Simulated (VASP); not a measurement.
Runs of VASP 6.6.1 on AlCl. The structure is cubic, space group Fm-3m (No. 225). The conventional cell has a = 5.697 Å, b = 5.697 Å, c = 5.697 Å, α = 90.00°, β = 90.00°, γ = 90.00°. Around Al (site symmetry m-3m) lie 6 Cl at 2.85 Å. Cl (site symmetry m-3m) is surrounded by 6 Al at 2.85 Å. The cell was built by a generator and needn't be a form met in nature.

| level | gap on the mesh (eV) | pressure (GPa) | relaxed volume (Å³/atom) |
| --- | --- | --- | --- |
| PBE+TS | 0.46 | 0.0 | 27.41 |
| SCAN | 0.54 | 0.0 | 27.47 |
| PBE+D3 | (a) | 0.0 | 29.86 |
| PBEsol | 0.02 | 0.0 | 26.00 |
| PBE+rVV10 | 0.38 | 0.0 | 27.37 |
| AM05 | 0.27 | 0.0 | 26.88 |
| PW91 | (b) | 0.0 | 28.10 |
| PBE+MBD-FI | 0.38 | 0.0 | 26.99 |

Alike in all rows: task relaxation of cell and atoms; potentials or basis VASP PAW PBE potentials, release 64 (Al, Cl); no spin polarisation; cell relaxed; k mesh 8 × 8 × 8; cutoff (eV) 600; smearing fermi-dirac 0.05 eV.

Question: Fill in the values left out.

Answer: (a) 0.89; (b) 0.60.

Caveats: the volume moved by over 15 % at a fixed basis, so the end points are rough (some runs); the PAW data sets were made with another functional, which shifts forces and pressure a little (some runs).

A k mesh can miss the band edges.

Not every run made on this cell is shown here.

Run times: 8 timed runs behind this (inputs of 2 atoms) needed 12 s to 3.2 min of wall time each (median 50 s), on one MPI rank of Intel Xeon 6975P-C (Granite Rapids) or Intel Xeon Platinum 8488C (Sapphire Rapids). For example: PW91 cell relaxation, 12 s; SCAN cell relaxation, 79 s. The times give a sense of scale, and aren't a controlled comparison. The hosts were shared with other jobs, which can slow a run.
